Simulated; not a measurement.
**ZnS with oxygen replacing S: Gradients around a point defect**

Defect: oxygen replacing S, neutral cell, 48 atoms; a supercell of ZnS (space group P6_3mc) built from a COD entry, with the ions relaxed around the defect (PBE).

```
CELL_PARAMETERS angstrom
7.62400 0.00000 0.00000
-3.81200 6.60258 0.00000
0.00000 0.00000 18.68999
ATOMIC_POSITIONS crystal
Zn 0.00069 0.00035 0.00012
Zn 0.00000 0.50000 0.00329
Zn 0.49965 0.00035 0.00012
Zn 0.49965 0.49931 0.00012
Zn 0.03085 0.01543 0.49504
Zn 0.00000 0.50000 0.49693
Zn 0.48457 0.01543 0.49504
Zn 0.48457 0.46915 0.49504
Zn 0.16847 0.33153 0.17018
Zn 0.16847 0.83694 0.17018
Zn 0.66306 0.33153 0.17018
Zn 0.66667 0.83333 0.16724
Zn 0.33333 0.16667 0.66817
Zn 0.33425 0.66712 0.66290
Zn 0.83288 0.16575 0.66290
Zn 0.83288 0.66712 0.66290
Zn 0.33333 0.16667 0.34930
Zn 0.33266 0.66633 0.33387
Zn 0.83367 0.16734 0.33387
Zn 0.83367 0.66633 0.33387
Zn 0.16532 0.33468 0.83249
Zn 0.16532 0.83064 0.83249
Zn 0.66936 0.33468 0.83249
Zn 0.66667 0.83333 0.83228
S 0.00072 0.00036 0.12582
S 0.00000 0.50000 0.12953
S 0.49964 0.00036 0.12582
S 0.49964 0.49928 0.12582
S 0.00540 0.00270 0.62113
S 0.00000 0.50000 0.62273
S 0.49730 0.00270 0.62113
S 0.49730 0.49460 0.62113
S 0.17036 0.32964 0.29612
S 0.17036 0.84073 0.29612
S 0.65927 0.32964 0.29612
S 0.66667 0.83333 0.29183
S 0.33333 0.16667 0.79247
S 0.33410 0.66705 0.78891
S 0.83295 0.16590 0.78891
S 0.83295 0.66705 0.78891
O 0.33333 0.16667 0.45931
S 0.33591 0.66796 0.45834
S 0.83204 0.16409 0.45834
S 0.83204 0.66796 0.45834
S 0.16572 0.33428 0.95815
S 0.16572 0.83143 0.95815
S 0.66857 0.33428 0.95815
S 0.66667 0.83333 0.95772
```

Sites (sets of like atoms) are named by element and the number of their first atom in this list.

The defect sits at fractional position (0.3333, 0.1667, 0.4593).

The numbers come from a DFT calculation (r2SCAN, plane waves and PAW, scalar-relativistic, 500 eV cutoff, Γ-centred 3×3×1 k-points, Fermi–Dirac smearing 0.01 eV).

V_zz is the principal component of the electric field gradient with the largest magnitude, η = (V_xx − V_yy)/V_zz and C_Q = eQV_zz/h.

Moments used: Q(17O) = -25.58 mb; Q(67Zn) = 122.0 mb; Q(33S) = -69.40 mb.

The last gradient column comes from a run on the pure host: its own cell of 12 atoms at the same lattice, r2SCAN, 8×8×2 k-points, ions relaxed with PBE. Small differences can come from the two k-meshes.

Question: List the sites by distance from the defect with their parameters.

Answer: The run is not spin-polarised.

```
site  atoms alike  distance (Å)  V_zz (10²¹ V/m²)     η  C_Q (MHz)  V_zz (η) in the pure host
   O            1          0.00             -0.74  0.00      0.456             S 0.057 (0.00)
Zn17            1          2.06             -1.62  0.00      -4.78               0.055 (0.00)
 Zn5            3          2.11              1.13  0.33       3.32              -0.061 (0.00)
 S29            3          3.72              1.55  0.35      -2.60                0.18 (0.00)
 S33            3          3.73              1.62  0.69      -2.73                     <0.005
 S42            3          3.81              3.18  0.54      -5.33               0.057 (0.00)
Zn13            1          3.90             -0.66  0.00      -1.95               0.073 (0.00)
 Zn6            1          4.46              0.53  0.00       1.55              -0.061 (0.00)
Zn18            3          4.48              0.44  0.47       1.30               0.055 (0.00)
 S30            1          5.36             -0.29  0.00      0.479                0.18 (0.00)
Zn14            3          5.39              0.42  0.46       1.25               0.073 (0.00)
 S36            1          5.40            -0.021  0.00      0.035                     <0.005
 Zn2            1          9.59             -0.15  0.00     -0.451              -0.061 (0.00)
 S48            1         10.30              0.38  0.00     -0.639               0.057 (0.00)
```

The nearest sites are listed, then the nearest (where missing) and the farthest of each element: 14 of 24 sites, with |V_zz| up to 0.68 on the others.

Against the pure host, among the host's own atoms, the gradient tensor moves most on S42 at 3.81 Å, by 3.21 along its most changed direction (V_zz from 0.057 to 3.18, now along another axis); on S48, the farthest listed (10.30 Å), it moves by 0.32. On Zn5, S42 and Zn18 the largest value lies along another axis than in the host, so the two V_zz can't be compared directly. On Zn17, Zn13, Zn6 and S30 the defect's part outweighs the host's, and V_zz turns sign along the same axis.

The impurity has 4 Zn at 2.06–2.11 Å.

The defect repeats with the cell of 48 atoms, so it feels its images. S42, Zn6, Zn18, S30, Zn14, S36 and Zn2 and others lie about as near to a second image as to the first, so V_zz and η there (zeros too) aren't those beside a lone defect. The relaxation keeps the site symmetry 3m of the start, so the impurity can move only along its axis; a start off the site could end lower. With these PAW files V_zz is typically within 2 to 3 % of all-electron values, but misses above 10 % occur on Zn.

Hardware: 4 threads of Arm Neoverse V1 (aarch64; 8 cores open to the job, memory cap 8.0 GiB, no GPU), a shared host with a load of 0.3 a core. Wall time 93 s, CPU time 6.1 min, peak memory 5.3 GiB.
